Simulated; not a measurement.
Ti3SnO8 on the sites of the anatase structure (relaxed group Cm) at its r2SCAN geometry, run at 3 levels of theory. No magnetic order. The prototype was imposed, so other structures may be more stable.

The PBE+SOC input:
```yaml
crystal:
  lattice:
    - [5.2901877201, -1.9116875545, 0.0495006503]
    - [5.2901877201, 1.9116875545, 0.0495006503]
    - [-2.7686349622, 0.0, 7.1056186858]
  atoms:
    - { symbol: Ti, position: [0.0054891499, 0.0054891499, 0.0121076712] }
    - { symbol: Ti, position: [0.251768678, 0.251768678, 0.377081788] }
    - { symbol: O, position: [0.4510617268, 0.4510617268, 0.4741773236] }
    - { symbol: O, position: [0.202533965, 0.202533965, 0.1080769402] }
    - { symbol: O, position: [0.0425612996, 0.0425612996, 0.2737234417] }
    - { symbol: O, position: [0.7949015435, 0.7949015435, 0.3963800874] }
    - { symbol: Ti, position: [-0.0064345959, -0.0064345959, 0.4967533644] }
    - { symbol: Sn, position: [0.2501223913, 0.2501223913, 0.8708941866] }
    - { symbol: O, position: [0.463028884, 0.463028884, 0.9847426983] }
    - { symbol: O, position: [0.2000726964, 0.2000726964, 0.5892289057] }
    - { symbol: O, position: [0.0412758776, 0.0412758776, 0.7668486114] }
    - { symbol: O, position: [0.8036183837, 0.8036183837, 0.8999849815] }
kpoints:
  mp_grid: { grid: [8, 8, 4] }
  band_path:
    path:
      - [0.0, 0.0, 0.0]
      - [-0.2873297498, 0.2873297498, 0.0]
      - [0.2873297498, 0.7126702502, 0.0]
      - [0.5, 0.5, 0.0]
      - [0.5, 0.5, -0.5]
      - [0.2689780231, 0.7310219769, -0.5]
      - [-0.2689780231, 0.2689780231, -0.5]
      - [0.0, 0.0, -0.5]
      - [0.0, 0.5, -0.5]
      - [0.0, 0.5, 0.0]
    npoints: 1
hamiltonian:
  xc: pbe
scf:
  occupations: { method: fixed }
  n_extra_bands: 14
magnetization:
  noncollinear: true
  spin_orbit: true
output:
  forces: true
  stress: true
  eigenvalues: true
```

Main results, then, where recorded, the levels near the gap in eV from the Fermi energy (columns number the bands from 0), one row a point of the path (Γ, C, C₂, Y₂, M₂, D, D₂, A, L₂, V₂):
```
Crystal: 12 atoms, lattice volume = 144.245 Å³
Symmetry: 2 space group operations + 2 with time reversal
Magnetic group: BNS 8.33 (UNI 40)
```
```
Basis set: ecut = 420 eV, 2811 PW (Γ)
k-points: 78 of 256 (time reversal used)
SCF 1 converged in 13 iterations: F = -18077.081687 eV  dr2 = 6.48e-8
Free energy (F): -18077.081687 eV
Fermi energy:    7.205026 eV
--- Forces (eV/Å), atoms counted from 1 ---
  atom   1  Ti      0.01523      0.00000      0.01883
  atom   2  Ti      0.04067      0.00000      0.00408
  atom   3  O       0.08298      0.00000      0.02799
  atom   4  O     -0.03548      0.00000      0.14566
  atom   5  O     -0.04978      0.00000      0.01129
  atom   6  O     -0.08689      0.00000    -0.03664
  atom   7  Ti    -0.02075      0.00000    -0.00790
  atom   8  Sn    -0.04252      0.00000    -0.02449
  atom   9  O       0.15532      0.00000      0.06015
  atom  10  O       0.03938      0.00000    -0.16137
  atom  11  O     -0.19549      0.00000    -0.07195
  atom  12  O       0.09731      0.00000      0.03435
--- Stress (GPa, compression-positive) ---
        5.498107       0.000000       0.184741
        0.000000       5.076305       0.000000
        0.184741       0.000000       5.177904
  P = ⅓ Tr σ = 5.2508 GPa (52.508 kbar)
```

The PBE+SOC gap is indirect, 2.44 eV (V₂ to Γ), below the direct gap of 2.71 eV at Y₂.

r2SCAN. Against the first input these blocks differ (the band path and keys that only write files left aside):
```yaml
hamiltonian:
  xc: r2scan
scf:
  occupations: { method: fixed }
  n_extra_bands: 7
```
(magnetization left out)

```
Basis set: ecut = 500 eV, 3653 PW (Γ)
k-points: 78 of 256 (time reversal used)
SCF 1 converged in 10 iterations: F = -18114.675202 eV  dr2 = 2.87e-8
Free energy (F): -18114.675202 eV
Fermi energy:    6.827460 eV
--- Forces (eV/Å), atoms counted from 1 ---
  atom   1  Ti    -0.00118      0.00000    -0.00162
  atom   2  Ti      0.00051      0.00000      0.00042
  atom   3  O       0.00049      0.00000      0.00021
  atom   4  O       0.00027      0.00000    -0.00038
  atom   5  O     -0.00038      0.00000      0.00039
  atom   6  O       0.00004      0.00000      0.00017
  atom   7  Ti    -0.00040      0.00000      0.00046
  atom   8  Sn      0.00097      0.00000      0.00013
  atom   9  O     -0.00041      0.00000      0.00019
  atom  10  O     -0.00011      0.00000      0.00039
  atom  11  O       0.00022      0.00000    -0.00037
  atom  12  O     -0.00004      0.00000    -0.00001
--- Stress (GPa, compression-positive) ---
        0.013369       0.000000      -0.000638
        0.000000       0.011967       0.000000
       -0.000638       0.000000       0.016376
  P = ⅓ Tr σ = 0.0139 GPa (0.139 kbar)
```
```tsv
band_44	band_45	band_46	band_47	band_48	band_49	band_50	band_51
-0.863	-0.779	-0.564	-0.463	-0.457	2.817	3.524	3.762
-1.051	-0.848	-0.646	-0.230	-0.098	3.643	3.729	3.788
-1.051	-0.848	-0.646	-0.230	-0.098	3.643	3.729	3.788
-1.011	-0.923	-0.754	-0.237	-0.212	2.886	3.422	3.829
-0.918	-0.778	-0.619	-0.570	-0.469	3.251	3.533	3.661
-0.978	-0.665	-0.431	-0.245	-0.137	3.456	3.654	3.781
-0.978	-0.665	-0.431	-0.245	-0.137	3.456	3.654	3.781
-0.921	-0.881	-0.724	-0.589	-0.475	3.417	3.486	3.516
-0.893	-0.732	-0.400	-0.246	-0.141	3.552	3.595	3.662
-0.928	-0.841	-0.571	-0.262	0.000	3.536	3.672	3.825
```

With r2SCAN the valence top lies at V₂ and the conduction bottom at Γ, 2.82 eV higher; the smallest vertical gap, at Y₂, is 3.10 eV. The mean stress is close to zero (0.01 GPa).

Q: In the first input these blocks are replaced (the band path and keys that only write files left aside):
```yaml
kpoints:
  mp_grid: { grid: [4, 4, 2] }
hamiltonian:
  xc: hse06
scf:
  occupations: { method: fixed }
  n_extra_bands: 7
```
(magnetization left out)
What comes out?

A:
```
Basis set: ecut = 420 eV, 2811 PW (Γ)
k-points: 14 of 32 (time reversal used)
SCF 1 stopped early in 5 iterations: F = -18074.744654 eV  dr2 = 2.76e-5
Exchange kernel: α = 0.2500, screened, ω = 0.2079 Å⁻¹, Wigner–Seitz truncation, v(0) = 1035.2257 eV·Å³, q-mesh 4×4×2
SCF 2 stopped early in 7 iterations: F = -18076.284178 eV  dr2 = 4.28e-5
hybrid outer 1: dexx = +1.140e-1 eV, tail = 4.33e-4 eV
SCF 3 converged in 9 iterations: F = -18076.282035 eV  dr2 = 3.18e-9
hybrid outer 2: dexx = +2.203e-5 eV, tail = 2.08e-7 eV, Δε = 7.97e-3 eV, ΔF = 2.93e-2 eV/Å
SCF 4 converged in 3 iterations: F = -18076.282036 eV  dr2 = 1.52e-9
hybrid outer 3: dexx = +2.829e-8 eV, tail = 3.97e-9 eV, Δε = 1.89e-4 eV, ΔF = 2.63e-4 eV/Å
Free energy (F): -18076.282036 eV
Fermi energy:    6.142109 eV
--- Forces (eV/Å), atoms counted from 1 ---
  atom   1  Ti    -0.01761      0.00000      0.03434
  atom   2  Ti    -0.02442      0.00000      0.02346
  atom   3  O     -0.15872      0.00000    -0.05156
  atom   4  O     -0.20214      0.00000      0.03083
  atom   5  O       0.10391      0.00000    -0.00433
  atom   6  O       0.17184      0.00000      0.07291
  atom   7  Ti    -0.00588      0.00000      0.00250
  atom   8  Sn      0.01015      0.00000    -0.00532
  atom   9  O     -0.05009      0.00000    -0.01752
  atom  10  O     -0.06818      0.00000    -0.13739
  atom  11  O       0.10195      0.00000    -0.01362
  atom  12  O       0.13916      0.00000      0.06572
--- Stress (GPa, compression-positive) ---
       -2.466194       0.000000      -0.186040
        0.000000      -2.014283       0.000000
       -0.186040       0.000000      -2.215577
  P = ⅓ Tr σ = -2.2320 GPa (-22.320 kbar)
```
```tsv
band_44	band_45	band_46	band_47	band_48	band_49	band_50	band_51
-0.883	-0.800	-0.549	-0.475	-0.467	3.984	4.790	5.026
-1.087	-0.885	-0.636	-0.201	-0.099	4.904	5.007	5.086
-1.087	-0.885	-0.636	-0.201	-0.099	4.904	5.007	5.086
-1.075	-0.969	-0.767	-0.230	-0.201	4.071	4.660	5.110
-0.940	-0.825	-0.624	-0.583	-0.477	4.463	4.765	4.895
-1.020	-0.697	-0.441	-0.210	-0.146	4.691	4.930	5.062
-1.020	-0.697	-0.441	-0.210	-0.146	4.691	4.930	5.062
-0.966	-0.902	-0.740	-0.592	-0.485	4.638	4.672	4.754
-0.942	-0.767	-0.398	-0.218	-0.146	4.807	4.863	4.929
-0.968	-0.861	-0.541	-0.250	0.000	4.798	4.951	5.134
```
HSE06 gives an indirect gap of 3.98 eV, from V₂ to Γ; the least direct gap is 4.27 eV at Y₂. The mean pressure at these positions is -2.2 GPa, compression counted positive. The stress of a hybrid is loosely converged here.

The hybrids run on coarser meshes, which limits their stresses and small splittings of levels.

Totals of different functionals, or with and without spin-orbit coupling, can't be compared.

Only the levels marked +SOC include spin-orbit coupling.

The meshes of the hybrids are coarse, so their gaps aren't converged to the digits shown.

Timing: 6 timed runs behind this (inputs of 12 atoms) took 13 to 85 s of wall time each (median 29 s), on one NVIDIA H100 GPU, with 2 threads of AMD EPYC 7R13 (Zen 3). Among them: PBE band structure, 13 s; r2SCAN single point, 23 s; r2SCAN relaxation, 36 s; PBE relaxation, 40 s; HSE06 single point, 85 s. Each time covers all that its run computed. The hosts were shared, so the times are rough. The program was a development build.
